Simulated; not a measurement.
# MoS2: the cell at several levels of theory, part 3 of 3

unnamed code, plane waves. Earlier steps stand in the parts before.

### Step 6. HSE06: cell and atoms

Start: the result of step 3.

File input.yaml:

```yaml
crystal:
  lattice:
    - [3.1838719043, 0.0, 0.0]
    - [-1.5919359521, 2.7573139516, 0.0]
    - [0.0, 0.0, 30.5725179208]
  atoms:
    - { symbol: Mo, position: [0.3333333333, 0.6666666667, 0.2943820337] }
    - { symbol: S, position: [0.6666666667, 0.3333333333, 0.3451609394] }
    - { symbol: S, position: [0.6666666667, 0.3333333333, 0.243603128] }
  periodic: [true, true, false]
kpoints:
  mp_grid: { grid: [6, 6, 1] }
hamiltonian:
  xc: hse06
scf:
  occupations: { method: fermi_dirac, width: 0.02 }
relax:
  f_tol: 0.005
  cell: {}
```

The log of the run:

```text
Engine: dft, x86_64-unknown-linux-gnu
Pseudopotentials: kind: paw
Pseudopotential: Mo, paw, valence charge 14, recommended cutoff 420 eV (normal), Mo.paw
Pseudopotential: S, paw, valence charge 6, recommended cutoff 420 eV (normal), S.paw
Functional definition: HSE06
  parameter a = 0.25
  parameter omega = 0.11/bohr
  exchange = pbe_x - a*pbe_x_sr(omega) + a*exact_x_sr(omega)
  correlation = pbe_c
Crystal: 3 atoms, lattice volume = 268.394 Å³
Basis set: ecut = 420 eV, 5275 PW (Γ), exchange–correlation on 48×48×432 points (8 copies of the dense FFT grid, shifted against one another)
Bands: 17, of which v1, the nominal top of the filled ones, is band 13 counted from 1 (12 counted from 0)
Symmetry: 12 space group operations
Space group: P-6m2 (ITA 187), of the structure as read, at distance tolerance 6.5e-5 Å
k-points: 7 of 36 (time reversal used)
Non-local potential: Mo, projectors of the file, l = 0: 3, l = 1: 2, l = 2: 2, l = 3: 1
Non-local potential: S, projectors of the file, l = 0: 2, l = 1: 2, l = 2: 2
PAW form: soft (Blöchl's): semilocal exchange-correlation on the pseudo side does not see the compensation charge
PAW frozen core: Mo, regenerated for the run's functional, and the local potential with it (the file was generated under x = pbe(κ = 0.804, μ = 0.2195149727645171), c = pbe(β = 0.06672455060314922))
PAW frozen core: S, regenerated for the run's functional, and the local potential with it (the file was generated under x = pbe(κ = 0.804, μ = 0.2195149727645171), c = pbe(β = 0.06672455060314922))
PAW one-centre angular grid: Mo, 590 points (default); XC on 64 Gauss nodes
PAW one-centre angular grid: S, 110 points (default); XC on 64 Gauss nodes
Initial density: superposition of atomic densities (neutral atoms: chi_scale 0, normalization atom), corrected by the library's trained network
Initial wavefunctions: pseudopotential atomic-orbital guess
Functional: x = pbe(κ = 0.804, μ = 0.2195149727645171), c = pbe(β = 0.06672455060314922), warm-up for x = pbe(κ = 0.804, μ = 0.2195149727645171) + 0.25 (exact − pbe) at short range (hse, ω = 0.20786987370883472 Å⁻¹), c = pbe(β = 0.06672455060314922); HSE06 as pw.x's `hse` composes it (authors' and Libxc's form: `xc: wpbeh`)
SCF iter   1: F=—  HF=-6762.800160 eV  |F-HF|=—  |Δ(HF+E_count)|=         —  Δρ=2.50e-3  dr2=5.27e-3  ethr=1.77e-3  ⟨swp⟩=6.4  Hψ=557  notcnv=0
preconditioner: auto → none  [insulator: Δε(μ)=1.589 eV  Ē_g=8.060 eV  σ=0.020 eV  W_gap=1.00  n_scr=16 (ndim 8)  ℏωp=9.6 eV  f_vac=0.770  D(μ)=0.00/eV (n_scr^D=0)]
SCF iter   2: F=—  HF=-6762.808557 eV  |F-HF|=—  |Δ(HF+E_count)|=   8.40e-3  Δρ=1.44e-3  dr2=4.80e-3  ethr=2.03e-5  ⟨swp⟩=5.6  Hψ=436  notcnv=0
SCF iter   3: F=—  HF=-6762.811300 eV  |F-HF|=—  |Δ(HF+E_count)|=   2.74e-3  Δρ=1.33e-3  dr2=1.08e-2  ethr=1.85e-5  ⟨swp⟩=4.0  Hψ=328  notcnv=0
iter 4 solved again at ethr=3.08e-7 eV; its pass at ethr=1.85e-5 eV (dr2=8.01e-5 eV) is discarded
SCF iter   4: F=—  HF=-6762.810834 eV  |F-HF|=—  |Δ(HF+E_count)|=   4.66e-4  Δρ=2.38e-4  dr2=1.01e-4  ethr=3.08e-7  ⟨swp⟩=4.0  Hψ=576  notcnv=0
eigensolver tolerance schedule calibrated: the retry pair's looser diagonalisation under-reported the residual by θ = 0.21 (0.12/decade); ethr = c·dr2/N_el runs at the constant in force after the calibration composes with the one it found (an armed cap, an earlier calibration), c = 7.4e-2
SCF iter   5: F=—  HF=-6762.810909 eV  |F-HF|=—  |Δ(HF+E_count)|=   7.54e-5  Δρ=5.91e-5  dr2=5.38e-6  ethr=2.89e-7  ⟨swp⟩=2.7  Hψ=222  notcnv=0
SCF iter   6: F=—  HF=-6762.810914 eV  |F-HF|=—  |Δ(HF+E_count)|=   4.71e-6  Δρ=1.38e-5  dr2=2.01e-6  ethr=1.54e-8  ⟨swp⟩=4.0  Hψ=322  notcnv=0
SCF iter   7: F=—  HF=-6762.810914 eV  |F-HF|=—  |Δ(HF+E_count)|=   1.43e-7  Δρ=4.28e-6  dr2=1.02e-7  ethr=5.74e-9  ⟨swp⟩=3.0  Hψ=252  notcnv=0
SCF iter   8: F=—  HF=-6762.810914 eV  |F-HF|=—  |Δ(HF+E_count)|=   4.41e-8  Δρ=1.65e-6  dr2=1.82e-8  ethr=2.92e-10  ⟨swp⟩=3.3  Hψ=261  notcnv=0
SCF iter   9: F=—  HF=-6762.810914 eV  |F-HF|=—  |Δ(HF+E_count)|=   1.03e-8  Δρ=4.46e-7  dr2=1.83e-9  ethr=5.22e-11  ⟨swp⟩=3.0  Hψ=224  notcnv=0
SCF iter  10: F=—  HF=-6762.810914 eV  |F-HF|=—  |Δ(HF+E_count)|=   1.65e-9  Δρ=9.03e-8  dr2=3.04e-11  ethr=5.25e-12  ⟨swp⟩=3.9  Hψ=276  notcnv=0
SCF iter  11: F=-6762.810914 eV  HF=-6762.810914 eV  |F-HF|=7.28e-12  |Δ(HF+E_count)|=  1.26e-10  Δρ=3.89e-8  dr2=7.51e-12  ethr=1.00e-12  ⟨swp⟩=2.4  Hψ=218  notcnv=0
SCF 1 converged in 11 iterations: F = -6762.810914 eV  dr2 = 7.51e-12
Initial density: handed on by an earlier stage of this run
Initial wavefunctions: those handed on with the density
Functional: x = pbe(κ = 0.804, μ = 0.2195149727645171) + 0.25 (exact − pbe) at short range (hse, ω = 0.20786987370883472 Å⁻¹), c = pbe(β = 0.06672455060314922); HSE06 as pw.x's `hse` composes it (authors' and Libxc's form: `xc: wpbeh`)
Exchange kernel: α = 0.2500, screened, ω = 0.2079 Å⁻¹, Wigner–Seitz truncation, v(0) = 1044.4972 eV·Å³, q-mesh 6×6×1, nearest image of the exchange supercell L = 19.10 Å, pair-density grid 20×20×216, without the augmentation charges, whose exchange is taken in its separable form by FFT convolution over the k-point mesh (the finest that the files' search goes to), smooth part of the exact exchange by density-matrix convolution in up to 4.52 GiB of GPU memory as planned if the GPU has room (build and FFT work areas not counted)
Frozen-core exchange: fock
iter 1 solved again at ethr=4.01e-4 eV; its pass at ethr=1.00e-1 eV (dr2=1.40e-1 eV) is discarded
SCF iter   1: F=—  HF=-6765.841777 eV  |F-HF|=—  |Δ(HF+E_count)|=         —  Δρ=5.29e-3  dr2=1.58e-1  ethr=4.01e-4  ⟨swp⟩=3.7  Hψ=507  notcnv=0
preconditioner: auto → none  [insulator: Δε(μ)=2.156 eV  Ē_g=9.569 eV  σ=0.020 eV  W_gap=1.00  n_scr=16 (ndim 8)  ℏωp=9.6 eV  f_vac=0.771  D(μ)=0.00/eV (n_scr^D=0)]
SCF iter   2: F=—  HF=-6765.882286 eV  |F-HF|=—  |Δ(HF+E_count)|=   4.05e-2  Δρ=7.10e-3  dr2=4.49e-1  ethr=4.01e-4  ⟨swp⟩=4.0  Hψ=371  notcnv=0  recentre
SCF iter   3: F=—  HF=-6765.813179 eV  |F-HF|=—  |Δ(HF+E_count)|=   6.91e-2  Δρ=1.70e-3  dr2=1.04e-2  ethr=4.01e-4  ⟨swp⟩=3.9  Hψ=322  notcnv=0
SCF iter   4: F=—  HF=-6765.817918 eV  |F-HF|=—  |Δ(HF+E_count)|=   4.74e-3  Δρ=6.75e-4  dr2=1.94e-3  ethr=2.63e-5  ⟨swp⟩=3.4  Hψ=333  notcnv=0
SCF iter   5: F=—  HF=-6765.817571 eV  |F-HF|=—  |Δ(HF+E_count)|=   3.47e-4  Δρ=1.81e-4  dr2=9.35e-5  ethr=4.85e-6  ⟨swp⟩=3.0  Hψ=248  notcnv=0
SCF iter   6: F=—  HF=-6765.817896 eV  |F-HF|=—  |Δ(HF+E_count)|=   3.25e-4  Δρ=1.73e-4  dr2=2.26e-4  ethr=1.09e-7  ⟨swp⟩=4.1  Hψ=332  notcnv=0
SCF iter   7: F=-6765.817857 eV  HF=-6765.817857 eV  |F-HF|=5.01e-7  |Δ(HF+E_count)|=   3.87e-5  Δρ=1.04e-5  dr2=1.34e-6  ethr=1.09e-7  ⟨swp⟩=3.1  Hψ=262  notcnv=0
SCF 2 stopped early in 7 iterations: F = -6765.817857 eV  dr2 = 1.34e-6
  Residual-converged pass: ⟨swp⟩=7.0  Hψ=523  notcnv=0  max |occ|·‖R‖ = 6.6e-6 eV (tolerance 6.7e-6 eV)  dr2=1.26e-6  dr2_onsite=1.10e-8  max |Δocc| = 0.0e0
hybrid outer 1: dexx = +8.685e-3 eV, tail = 1.29e-5 eV
Exchange kernel: α = 0.2500, screened, ω = 0.2079 Å⁻¹, Wigner–Seitz truncation, v(0) = 1044.4972 eV·Å³, q-mesh 6×6×1, nearest image of the exchange supercell L = 19.10 Å, pair-density grid 20×20×216, without the augmentation charges, whose exchange is taken in its separable form by FFT convolution over the k-point mesh (the finest that the files' search goes to), smooth part of the exact exchange by density-matrix convolution in up to 4.52 GiB of GPU memory as planned if the GPU has room (build and FFT work areas not counted)
Frozen-core exchange: fock
SCF iter   1: F=—  HF=-6765.817831 eV  |F-HF|=—  |Δ(HF+E_count)|=         —  Δρ=2.01e-5  dr2=1.05e-6  ethr=2.48e-7  ⟨swp⟩=3.6  Hψ=294  notcnv=0
preconditioner: auto → none  [insulator: Δε(μ)=2.105 eV  Ē_g=9.470 eV  σ=0.020 eV  W_gap=1.00  n_scr=16 (ndim 8)  ℏωp=9.6 eV  f_vac=0.771  D(μ)=0.00/eV (n_scr^D=0)]
SCF iter   2: F=—  HF=-6765.817831 eV  |F-HF|=—  |Δ(HF+E_count)|=   9.68e-8  Δρ=7.90e-6  dr2=7.11e-8  ethr=2.39e-9  ⟨swp⟩=3.3  Hψ=256  notcnv=0
SCF iter   3: F=—  HF=-6765.817831 eV  |F-HF|=—  |Δ(HF+E_count)|=   1.76e-7  Δρ=2.31e-6  dr2=1.97e-8  ethr=1.29e-10  ⟨swp⟩=4.1  Hψ=324  notcnv=0
SCF iter   4: F=—  HF=-6765.817831 eV  |F-HF|=—  |Δ(HF+E_count)|=   4.03e-9  Δρ=4.90e-7  dr2=2.80e-9  ethr=4.94e-11  ⟨swp⟩=3.0  Hψ=220  notcnv=0
SCF iter   5: F=—  HF=-6765.817831 eV  |F-HF|=—  |Δ(HF+E_count)|=   9.44e-9  Δρ=6.54e-7  dr2=1.04e-9  ethr=3.68e-12  ⟨swp⟩=4.3  Hψ=311  notcnv=0
SCF iter   6: F=—  HF=-6765.817831 eV  |F-HF|=—  |Δ(HF+E_count)|=  2.66e-10  Δρ=5.30e-8  dr2=1.10e-9  ethr=2.68e-12  ⟨swp⟩=3.0  Hψ=237  notcnv=0
SCF iter   7: F=—  HF=-6765.817831 eV  |F-HF|=—  |Δ(HF+E_count)|=   2.75e-9  Δρ=1.89e-7  dr2=1.13e-10  ethr=1.00e-12  ⟨swp⟩=3.3  Hψ=248  notcnv=0
SCF iter   8: F=-6765.817831 eV  HF=-6765.817831 eV  |F-HF|=5.37e-11  |Δ(HF+E_count)|=  8.58e-10  Δρ=6.61e-8  dr2=1.27e-11  ethr=1.00e-12  ⟨swp⟩=2.0  Hψ=210  notcnv=0
SCF 3 converged in 8 iterations: F = -6765.817831 eV  dr2 = 1.27e-11
  Residual-converged pass: ⟨swp⟩=8.1  Hψ=559  notcnv=0  max |occ|·‖R‖ = 9.2e-9 eV (tolerance 1.0e-8 eV)  dr2=1.28e-11  dr2_onsite=4.02e-13  max |Δocc| = 0.0e0
hybrid outer 2: dexx = +3.214e-7 eV, tail = 6.56e-9 eV, Δε = 1.65e-3 eV (about 4.54e-5 eV left of the loop's levels), ΔF = 3.52e-3 eV/Å (tail 3.84e-4)
Exchange kernel: α = 0.2500, screened, ω = 0.2079 Å⁻¹, Wigner–Seitz truncation, v(0) = 1044.4972 eV·Å³, q-mesh 6×6×1, nearest image of the exchange supercell L = 19.10 Å, pair-density grid 20×20×216, without the augmentation charges, whose exchange is taken in its separable form by FFT convolution over the k-point mesh (the finest that the files' search goes to), smooth part of the exact exchange by density-matrix convolution in up to 4.52 GiB of GPU memory as planned if the GPU has room (build and FFT work areas not counted)
Frozen-core exchange: fock
SCF iter   1: F=—  HF=-6765.817831 eV  |F-HF|=—  |Δ(HF+E_count)|=         —  Δρ=9.68e-7  dr2=1.15e-9  ethr=1.26e-10  ⟨swp⟩=6.4  Hψ=358  notcnv=0
preconditioner: auto → none  [insulator: Δε(μ)=2.106 eV  Ē_g=9.471 eV  σ=0.020 eV  W_gap=1.00  n_scr=16 (ndim 8)  ℏωp=9.6 eV  f_vac=0.771  D(μ)=0.00/eV (n_scr^D=0)]
SCF iter   2: F=—  HF=-6765.817831 eV  |F-HF|=—  |Δ(HF+E_count)|=  6.91e-11  Δρ=5.34e-7  dr2=9.00e-10  ethr=3.14e-12  ⟨swp⟩=3.0  Hψ=260  notcnv=0
SCF iter   3: F=—  HF=-6765.817831 eV  |F-HF|=—  |Δ(HF+E_count)|=  3.00e-11  Δρ=3.74e-7  dr2=3.56e-10  ethr=2.49e-12  ⟨swp⟩=3.0  Hψ=244  notcnv=0
SCF iter   4: F=—  HF=-6765.817831 eV  |F-HF|=—  |Δ(HF+E_count)|=  8.19e-12  Δρ=1.38e-7  dr2=3.89e-11  ethr=1.00e-12  ⟨swp⟩=2.0  Hψ=210  notcnv=0
SCF iter   5: F=-6765.817831 eV  HF=-6765.817831 eV  |F-HF|=1.09e-11  |Δ(HF+E_count)|=  4.18e-11  Δρ=4.16e-8  dr2=3.55e-12  ethr=1.00e-12  ⟨swp⟩=2.0  Hψ=210  notcnv=0
SCF 4 converged in 5 iterations: F = -6765.817831 eV  dr2 = 3.55e-12
  Residual-converged pass: ⟨swp⟩=8.0  Hψ=523  notcnv=0  max |occ|·‖R‖ = 9.5e-9 eV (tolerance 1.0e-8 eV)  dr2=2.54e-12  dr2_onsite=1.07e-13  max |Δocc| = 0.0e0
hybrid outer 3: dexx = +3.649e-10 eV, tail = 1.43e-11 eV, Δε = 9.46e-5 eV (about 4.53e-6 eV left of the loop's levels), ΔF = 3.40e-5 eV/Å (tail 1.91e-5)
relax step   1: F+E_penalty+E_count = -6765.81783123 eV  Δ(F+E_penalty+E_count) = +0.000e0 eV  max|allowed force component| = 3.152e-1 eV/Å  Δτ_max = 0.0000 Å  P = -2.505 N/m  Ω = 268.394 Å³  fix = [c, alpha, beta]  reactions: c -0.000 N/m  (31 SCF iters, accepted)
[... 43 lines left out ...]
relax step   2: F+E_penalty+E_count = -6765.83380819 eV  Δ(F+E_penalty+E_count) = -1.598e-2 eV  max|allowed force component| = 7.261e-3 eV/Å  Δτ_max = 0.0027 Å  P = +0.430 N/m  Ω = 261.563 Å³  energy of the carried Pulay correction = +1.749e-4 eV  fix = [c, alpha, beta]  reactions: c +0.000 N/m  (21 SCF iters, accepted)
[... 43 lines left out ...]
relax step   3: F+E_penalty+E_count = -6765.83422472 eV  Δ(F+E_penalty+E_count) = -4.165e-4 eV  max|allowed force component| = 2.270e-2 eV/Å  Δτ_max = 0.0033 Å  P = -0.027 N/m  Ω = 262.910 Å³  energy of the carried Pulay correction = +1.400e-4 eV  fix = [c, alpha, beta]  reactions: c -0.000 N/m  (21 SCF iters, accepted)
[... 30 lines left out ...]
relax step   4: F+E_penalty+E_count = -6765.83426760 eV  Δ(F+E_penalty+E_count) = -4.289e-5 eV  max|allowed force component| = 3.155e-3 eV/Å  Δτ_max = 0.0016 Å  P = -0.008 N/m  Ω = 262.719 Å³  energy of the carried Pulay correction = +1.450e-4 eV  fix = [c, alpha, beta]  reactions: c -0.000 N/m  (14 SCF iters, accepted)
[... 22 lines left out ...]
relax step   5: F+E_penalty+E_count = -6765.83410691 eV  Δ(F+E_penalty+E_count) = +1.607e-4 eV  max|allowed force component| = 3.075e-3 eV/Å  Δτ_max = 0.0000 Å  P = -0.007 N/m  Ω = 262.719 Å³  fix = [c, alpha, beta]  reactions: c -0.000 N/m  stress off target by 7.34e-3 N/m on what of the cell is left free  SCF on the basis re-selected at this cell (its energy is not comparable with the rows above)  (8 SCF iters)
basis re-selected at this cell: Δ(F+E_penalty+E_count) = +1.607e-4 eV, ΔP = +0.000 N/m vs the last step (what re-selecting the basis moved, of the pressure what is left beyond the Pulay correction that the steps carried, after the strain that the cell walked since its last selection, with what the two solves' SCF thresholds leave and, on support functions, any second-order correction that the steps lacked; it is no measure of the basis error at this ecutwfc). This SCF's stress stands 7.34e-3 N/m from its target on what of the cell is left free (relax.cell.stress_2d_tol is 5.00e-2 N/m) and its largest allowed force component is 3.07e-3 eV/Å (relax.f_tol is 5.00e-3 eV/Å): within both
hybrid SCF converged: 2 outer / 8 inner (+0 warm-up), last move |dexx| = 1.25e-12 eV, tail = 1.00e-12 eV
Stability not checked: this state was not tested for a lower state beside it, because the functional holds exact exchange (a hybrid, or Hartree-Fock), whose exchange loop this test does not read (fock_operator; see scf.lower_state_search)
Free energy (F): -6765.834107 eV
Frozen-core exchange: fock
Harris-Foulkes:  -6765.834107 eV  (|F-HF|=2.55e-11)
Internal energy: -6765.834107 eV  (E = F + TS)
E sigma→0 (E₀):  -6765.834107 eV
Fermi energy:    -5.264936 eV
--- Per-component energies (eV) ---
  E_band       = -623.656306
  E_kinetic    = 655.354221
  E_local      = -46087.475442  (includes V_loc(G=0)·N_el)
  E_nonlocal   = 197.079610
  E_hartree    = 22605.149768
  E_xc         = -303.858910
  E_vxc        = -323.616175  (∫ρ·V_xc dr)
  E_exx        = -64.544571  (= α·E_x^exact, valence–valence)
  E_paw        = -4413.992551  (= ΣΔE_a)
  E_vpaw       = -146.208945  (= ΣTr[D̂ρ^β])
  E_aug_tail   = 0.000038  (compensation charges beyond the density's cutoff)
  E_ewald      = 20647.079671
  E_core_change = -0.625942  (= ΣΔE_core)
  E_smearing   = -0.000000  (= −TS)
  E_closure    = -0.000000  (closes the sum)
  Σ components = -6765.834107   (vs F -6765.834107, Δ=0.00e0)
--- Forces (eV/Å), atoms counted from 1 ---
  atom   1  Mo     0.00000000     0.00000000     0.00000000
  atom   2  S      0.00000000    -0.00000000    -0.00307453
  atom   3  S      0.00000000    -0.00000000     0.00307453
  max |Σ_I F_I| component: 3.82e-17 eV/Å
--- 2D stress c σ (N/m, compression-positive) ---
       -0.007339       0.000000       0.000000
        0.000000      -0.007339       0.000000
        0.000000       0.000000       0.000000
  P = ½ c Tr σ = -0.0073 N/m
--- Band table (eV; the first three rows and the last of 7) ---
  k-point 0: bands = ["-71.1979", "-43.9607", "-43.6728", "-43.6728", "-22.2387", "-20.7057", "-12.9049", "-9.4818", "-9.4818", "-8.5159", "-8.0980", "-8.0980", "-6.4356", "-2.7650", "-2.7650"]
  k-point 1: bands = ["-71.1850", "-43.9353", "-43.8019", "-43.7021", "-21.7802", "-20.5285", "-12.4274", "-10.3284", "-9.7740", "-9.0001", "-8.7411", "-7.6942", "-6.7670", "-3.3239", "-2.9513"]
  k-point 2: bands = ["-71.1591", "-44.0531", "-43.8837", "-43.7602", "-20.7154", "-20.1242", "-12.4688", "-11.2099", "-10.9105", "-9.6816", "-8.3251", "-8.0070", "-7.5524", "-3.4161", "-3.3051"]
  k-point 6: bands = ["-71.1396", "-44.0428", "-44.0017", "-43.8451", "-19.7399", "-19.7024", "-12.6413", "-11.7375", "-11.0630", "-10.5295", "-9.7194", "-8.9475", "-6.3814", "-4.1493", "-2.4483"]
  the weakly bound empty levels are not read free of the cell's end (exact_exchange)
  guard bands above this table: 2 of the run's 17 bands. The solve was not asked for them (output.publish_guard_bands: true or output.eigenvalues: true publishes all)
--- Relaxed structure (4 steps of the walk, 4 accepted, 1 SCFs on fresh bases) ---
  F+E_penalty+E_count = -6765.83410691 eV   max|allowed force component| = 3.075e-3 eV/Å   (the final SCF, on the basis selected at the relaxed cell)
  cell:  # Å, volume = 262.7192 Å³
    - [3.150032105004672, -2.8560687883913004e-11, 0.0]
    - [-1.5750160524776016, 2.7280078256848967, 0.0]
    - [0.0, 0.0, 30.5725179208]
  atoms:
    - { symbol: Mo, position: [0.33333333333333326, 0.6666666666666666, 0.2943820337] }
    - { symbol: S, position: [0.6666666666666666, 0.3333333333333333, 0.34501451530750626] }
    - { symbol: S, position: [0.6666666666666666, 0.3333333333333333, 0.2437495520924938] }
```

Run time: 2.8 min. Hardware: 1 × NVIDIA H100 80GB HBM3 with 2 threads of AMD EPYC 7R13 (Zen 3), shared host; peak host memory 2.9 GiB.

The path of the relaxation:

```
step  energy change (meV/atom)  largest force (eV/Å)  area (Å²/atom)
   1                       0.0                0.3152           2.926
   2                      -5.3                0.0073           2.852
   3                      -5.5                0.0227           2.867
   4                      -5.5                0.0032           2.864
   5                      -5.4                0.0031           2.864
```

The table lists every geometry solved, with passes on a fresh basis, whose energies don't compare exactly with the rows above.

```
                       before  after    change
                a (Å)   3.184  3.150   -1.06 %
       area (Å²/atom)   2.926  2.864   -2.11 %
shortest distance (Å)   2.406  2.388   -0.74 %
        thickness (Å)   3.105  3.096  -0.009 Å
```

### Step 7. Results

The summary covers parts 1 to 3.

```
 level  a (Å)  area (Å²/atom)  SCF geometries
   PBE  3.185           2.929               6
r2SCAN  3.184           2.926               4
PBEsol  3.141           2.847               5
   LDA  3.120           2.810               5
 HSE06  3.150           2.864               5
```

The first relaxation changed the area by -15.7 % from the start. LDA gives the smallest cell and PBE the largest; they differ by 4.2 % in area, a mean of 2.1 % in length. The meshes differ: PBE 12×12×1, r2SCAN 12×12×1, PBEsol 12×12×1, LDA 12×12×1, HSE06 6×6×1.
